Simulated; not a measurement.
**RuAs (zincblende): equation of state**

The task here is to estimate one member of a computed series from the others.

Computed with an electronic-structure code (DFT r²SCAN, scalar-relativistic, plane waves, PAW, unless a step's input says otherwise).

2 further runs of the same task are left out: 1 that didn't finish, 1 set aside as unsound or not needed. Runs told in other sessions of the task aren't counted.

**Starting point**

Symmetry: F-43m, No. 216, cubic system. The conventional cell has a = 5.430 Å, b = 5.430 Å, c = 5.430 Å, α = 90.00°, β = 90.00°, γ = 90.00°. Ru (site symmetry -43m) is surrounded by 4 As at 2.35 Å. Around As (site symmetry -43m) lie 4 Ru at 2.35 Å.

As a file:

```
CELL_PARAMETERS angstrom
0.00000 2.71495 2.71495
2.71495 0.00000 2.71495
2.71495 2.71495 0.00000
ATOMIC_POSITIONS crystal
Ru 0.00000 0.00000 0.00000
As 0.25000 0.25000 0.25000
```

This cell comes from an earlier session at r²SCAN: 20.012 Å³/atom at 0.00 GPa, on a 10×10×10 mesh.

Volume factors to run: 0.980, 1.020, 0.960, 1.040, 1.070.

The first run:

The input, input.yaml:

```yaml
crystal:
  lattice:
    - [0.0, 2.6967260481, 2.6967260481]
    - [2.6967260481, 0.0, 2.6967260481]
    - [2.6967260481, 2.6967260481, 0.0]
  atoms:
    - { symbol: Ru, position: [0.0, 0.0, 0.0] }
    - { symbol: As, position: [0.25, 0.25, 0.25] }
basis:
  ecutwfc: 500
  ecutrho_ratio: 4
kpoints:
  mp_grid: { grid: [10, 10, 10] }
hamiltonian:
  xc: r2scan
scf:
  occupations: { method: gaussian, width: 0.05 }
output:
  forces: true
  stress: true
  eigenvalues: true
```

Command:

```bash
> dft run input.yaml --threads 2 --pin off --max-ram 2662MiB --backend cpu --events-out ev --progress --plain --runs-dir out
```

Among the steps run: At 0.980 of the relaxed volume; Scaling the volume by 1.020; Volume × 0.960; At 1.040 of the relaxed volume; At 1.070 of the relaxed volume.

One of the session's tables, all rows but one given; the rest of the session is left out.

It belongs to the step «The fit». 

```
volume (Å³/atom)  energy (meV/atom)  pressure (GPa)
          19.211              14.78            6.15
          19.611               3.55            2.90
          20.012               0.00            0.00
          20.412               3.30           -2.59
          20.812                  ?               ?
          21.413              36.93           -7.92
```

Estimate the missing values for volume (Å³/atom) = 20.812.

Worked estimate for «energy (meV/atom)». A straight line through the neighbours (20.412, 3.30) and (21.413, 36.93) gives 3.30 + (36.93 − 3.30) × (20.812 − 20.412) / (21.413 − 20.412) = 16.74; a parabola fitted to 3 rows on both sides gives 12.39.

The run gave: energy (meV/atom): 12.73; pressure (GPa): -4.91. In «energy (meV/atom)» the line misses by +4.01 and the parabola by -0.34.

Time and hardware: 6 of the runs behind this (r2SCAN single point; inputs of 2 atoms) needed 4.3 to 29 s of wall time each (median 4.5 s), on 2 threads of Arm Neoverse V1. The hosts were shared, and the program was a development build.
